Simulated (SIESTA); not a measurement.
Set up this calculation in SIESTA 5.4.2, as an ASE script.

```
Task                : electrostatic potential
Functional          : optB88-vdW
Potentials or basis : PseudoDojo 0.4 standard (PBE files)
Basis               : DZP (energy shift 0.002 Ry)
Grid cutoff         : 800 Ry
Energy shift        : 0.002 Ry
k mesh              : 5 × 5 × 5
Occupations         : fermi-dirac, width 0.05 eV
Spin                : no spin polarisation
```

The structure of TaTe lies in POSCAR:

```
TaTe
1.0
    3.4648639100      0.0000000000      0.0000000000
    0.0000000000      3.4648639100      0.0000000000
    0.0000000000      0.0000000000      3.4648639100
Ta Te
1 1
Direct
    0.0000000000      0.0000000000      0.0000000000
    0.5000000000      0.5000000000      0.5000000000
```

The cell was built by a generator and needn't be a form met in nature.

The cell isn't the ideal one: relaxed by the run before.

The input as run:

run.py

```python
from ase.io import read
from ase.calculators.siesta import Siesta
from ase.units import Ry, GPa

atoms = read("POSCAR")

fdf = {
    'SCFMustConverge': False,
    'OccupationFunction': 'FD',
    'ElectronicTemperature': '0.05 eV',
    'MaxSCFIterations': '120',
    'SCF.Mixer.Method': 'Pulay',
    'SCF.Mixer.Weight': '0.25',
    'SCF.Mixer.History': '8',
    'SCF.DM.Tolerance': '5.0e-05',
    'SCF.H.Tolerance': '1.0e-03 eV',
    'WriteForces': 'true',
    'Charge.Mulliken': 'end',
    'SaveRho': 'true',
    'SaveElectrostaticPotential': 'true',
    'SaveTotalPotential': 'true',
    'SaveDeltaRho': 'true',
}
calc = Siesta(
    label="TaTe",
    command="siesta < PREFIX.fdf > PREFIX.out",
    pseudo_path="pseudos",
    pseudo_qualifier="",
    xc=('VDW', 'KBM'),
    basis_set="DZP",
    mesh_cutoff=800 * Ry,
    energy_shift=0.002 * Ry,
    kpts=[5, 5, 5],
    spin="non-polarized",
    fdf_arguments=fdf,
)
atoms.calc = calc

print(f"energy = {atoms.get_potential_energy():.6f} eV")
free = atoms.get_potential_energy(force_consistent=True)
print(f"free energy = {free:.6f} eV")
print("forces (eV/A):")
print(atoms.get_forces(apply_constraint=False).round(6))
print("stress (GPa, Voigt order, tension positive):", (atoms.get_stress() / GPa).round(4))
```

Potentials or basis: PseudoDojo 0.4 standard (PBE files), DZP (energy shift 0.002 Ry).

The run is started by

```bash
$ python run.py
```

It gave:

```
Pressure               : -0.3 GPa
Band gap on the k mesh : none (metal or under the smearing width)
```

Caveat: the k mesh is coarse (spacing up to 0.36 Å⁻¹), so the values aren't converged; semicore shells carry a single zeta, which can move pressures by several GPa and volumes by a few percent; the potentials were made for another functional, which shifts forces and pressure; the basis of atomic orbitals isn't converged, which shifts pressures, moduli and gaps.

Wall time 82 s on 1 thread of Intel(R) Xeon(R) CPU @ 2.60GHz (Ice Lake) (shared host), peak memory 0.47 GiB.
